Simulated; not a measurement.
This V3S structure is the end of a relaxation. The cell was found from a structure generator's guess, not taken from experiment.

Method: DFT PBE, scalar-relativistic, plane waves, PAW. Cutoff 420 eV, Γ-centred mesh, Gaussian smearing, collinear spin.

```
V S
1.0
     0.00000    2.91813    2.91813
     2.91813    0.00000    2.91813
     2.91813    2.91813    0.00000
V S
3 1
Cartesian
  1.4591 1.4591 1.4591
  4.3772 4.3772 4.3772
  2.9181 2.9181 2.9181
  0.0000 0.0000 0.0000
```

The zero of energy is the elements' standard structures at the same level; no fitted shifts are applied.

(1) What space group does it have?

(2) How far does it lie from the elements in energy?

(3) Is it a metal?

(4) Which magnetic moments does it keep?

Results:

(1) Fm-3m (No. 225), the BiF3 (D0_3) type. Conventional cell: a = 5.836 Å. Around V on a site of symmetry -43m lie 4 S at 2.53 Å, 4 V at 2.53 Å and 6 V at 2.92 Å; around V on a site of symmetry m-3m lie 8 V at 2.53 Å and 6 S at 2.92 Å; S is surrounded by 8 V at 2.53 Å and 6 V at 2.92 Å.

(2) +0.03 eV/atom. It can't be a ground state, since the elements alone are lower.

(3) Yes, bands cross the Fermi level on the 14×14×14 mesh.

(4) 0.00 μB per atom net, the space between the atoms included; by site: all under 0.1 μB.

The last run used collinear spin, a 14×14×14 mesh for its 4-atom cell and Gaussian smearing of 0.10 eV. For metals, differences of a few meV/atom aren't resolved. No Hubbard U is applied to the 3d shell of V. The reference form of S is held partly by dispersion forces, which this level lacks. Symmetry constrained the relaxation, so the result can be a saddle point.

Wall times with 4 atoms in the input, where recorded: PBE single point, 8.3 s; PBE cell relaxation (2 runs), 36 to 43 s each. They ran on one thread of Intel Xeon Platinum 8581C (Emerald Rapids). Launch command: `dft run input.yaml --threads 1 --pin off --max-ram 2560MiB --backend cpu --events-out ev --progress --plain --runs-dir out`. This isn't a like-for-like benchmark. The hosts were shared, and the program was a development build.
